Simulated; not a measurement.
The calculation used DFT PBE, scalar-relativistic, plane waves, PAW. All cells share a 420 eV cutoff and Γ-centred k meshes spaced at most about 0.3 Å⁻¹ (about 0.25 or finer for metals, 2π included). No spin polarisation.

Each guess is relaxed in cell and atoms at zero pressure, on a coarse mesh first where it starts far from rest and then on a converged one. The steps can't lower the symmetry of the start, but it can rise. Energies are static (0 K, no zero-point motion).

Two unrelaxed guesses for TeS₂F₂:

Guess 1.

```
CELL_PARAMETERS angstrom
-2.19328 2.19328 5.25843
2.19328 -2.19328 5.25843
2.19328 2.19328 -5.25843
ATOMIC_POSITIONS crystal
Te 0.00000 0.00000 0.00000
S 0.62937 0.62937 0.00000
S 0.37063 0.37063 0.00000
F 0.25000 0.75000 0.50000
F 0.75000 0.25000 0.50000
```

Guess 2.

```
CELL_PARAMETERS angstrom
4.25129 0.00000 0.00000
0.00000 4.25129 0.00000
0.00000 0.00000 5.62042
ATOMIC_POSITIONS crystal
Te 0.00000 0.00000 0.00000
S 0.50000 0.50000 0.72471
S 0.50000 0.50000 0.27529
F 0.50000 0.00000 0.50000
F 0.00000 0.50000 0.50000
```

Problem. Where do they end, and which end is lower?

Solution. Guess 1 ends lower, by 14 meV/atom. Guess 1: I4/mmm at 20.2 Å³/atom → I4/mmm at 16.4 Å³/atom; Guess 2: P4/mmm at 20.3 Å³/atom → P4/mmm at 16.1 Å³/atom. The shortest distance is 2.08 Å (S–S) in the end of guess 1 and 2.16 Å (S–S) in the end of guess 2. The end of guess 1 and the end of guess 2 both hold S–S pairs. End of guess 1. Conventional cell: a = 3.950 Å, c = 10.496 Å. Te has 8 S at 2.98 Å and 8 F at 3.28 Å; around S lie 1 S at 2.08 Å, 4 F at 2.53 Å and 4 Te at 2.98 Å; F is surrounded by 4 S at 2.53 Å, 4 F at 2.79 Å and 4 Te at 3.28 Å (long contacts). End of guess 2. Conventional cell: a = 3.865 Å, c = 5.379 Å. Te is surrounded by 8 S at 2.94 Å and 8 F at 3.31 Å; S has 1 S at 2.16 Å, 4 F at 2.52 Å and 4 Te at 2.94 Å; around F lie 4 S at 2.52 Å, 4 F at 2.73 Å and 4 Te at 3.31 Å (long contacts).

Ends held by symmetry can be saddle points. Neither end is the lowest form computed: that has space group P6/mmm (No. 191) and lies 0.32 eV/atom below the better end. For metals, differences of a few meV/atom aren't resolved. No dispersion correction is applied, so the spacing and binding between layers, chains or molecules are poorly described (I4/mmm, P4/mmm), and this can change margins and order among such cells. These runs have no spin–orbit coupling, which can matter for Te. Some structure types and database cells were kept out of the candidates from the start, so a known form may be missing.
